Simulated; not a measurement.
Computed with DFT PBE, scalar-relativistic, plane waves, PAW. All cells share a 420 eV cutoff and Γ-centred k meshes spaced about 0.3 Å⁻¹ or finer (0.25 for metals, 2π included). No spin polarisation.

Relaxed structures of HfSi3W, with energies over the first row. Coordination counts Si atoms around Hf and W (those within 1.25 times the shortest such distance or 1.15 times the sum of covalent radii; a plus sign parts nearer from farther groups).

```tsv
#	form	sites	V (Å³/atom)	coordination	ΔE (meV/atom)
1	I-4m2	Hf 2a; Si 4e, 2c; W 2d	15.5	Hf 8+4, W 8	0
2	I4mm	Hf 2a; Si 2a, 2a, 2a; W 2a	15.8	Hf 1+5, W 1+4+1	13
3	P3m1	Hf 1b; Si 1a, 1b, 1c; W 1c	17.0	Hf 7, W 7	41
```

A further structure, relaxed alike:

Space group I4mm (No. 107). a = 3.203 Å, b = 3.203 Å, c = 14.928 Å, α = 90.00°, β = 90.00°, γ = 90.00°
```csv
atom,site,symmetry,x,y,z
Hf,2a,4mm,0.0000,0.0000,0.0059
Si,2a,4mm,0.0000,0.0000,0.3812
Si,2a,4mm,0.5000,0.5000,0.1191
Si,2a,4mm,0.0000,0.0000,0.2030
W,2a,4mm,0.5000,0.5000,0.2908
```

Question: Place it among the others.

Answer: It is the lowest, 94 meV/atom below row 1, with space group I4mm (No. 107) and 15.3 Å³/atom. Counting Si atoms around Hf and W, this cell has Hf 9, W 9 and row 1 has Hf 8+4, W 8. Row 1 holds Si–Si bonds in all directions (shortest 2.30 Å); in this cell the shortest Si–Si distance is 2.59 Å, near bonding range too. Hf has 9 Si at 2.83–2.94 Å, 4 Hf at 3.20 Å and 1 W at 3.21 Å; Si on its first site has 4 W at 2.64 Å, 1 Si at 2.66 Å, 4 Hf at 2.93 Å and 4 Si at 3.20 Å; Si on its second site is surrounded by 1 W at 2.56 Å, 4 Si at 2.59 Å and 4 Hf at 2.83 Å; around W lie 9 Si at 2.56–2.64 Å, 4 W at 3.20 Å and 1 Hf at 3.21 Å; 1 more site not described.

The k mesh leaves some 4 meV/atom of noise in the energy of each metallic cell. Spin–orbit coupling, which can matter for Hf and W, is left out. Cells relaxed within their symmetry can be saddle points. Some candidate types were left out of the draw beforehand, so a known form may be missing.

Wall-clock times, where recorded: PBE cell relaxation (4 runs, 5 atoms), 1.8 to 4.8 min each on one thread; PBE phonon run, 18 min on 3 threads. They ran on Intel Xeon Platinum 8259CL (Skylake/Cascade Lake). Launch command of the longest: `dft run input.yaml --threads 3 --pin off --max-ram 7680MiB --backend cpu --events-out ev --progress --plain --runs-dir out`. This isn't a like-for-like benchmark. The hosts were shared, so the times are rough. The program was a development build.
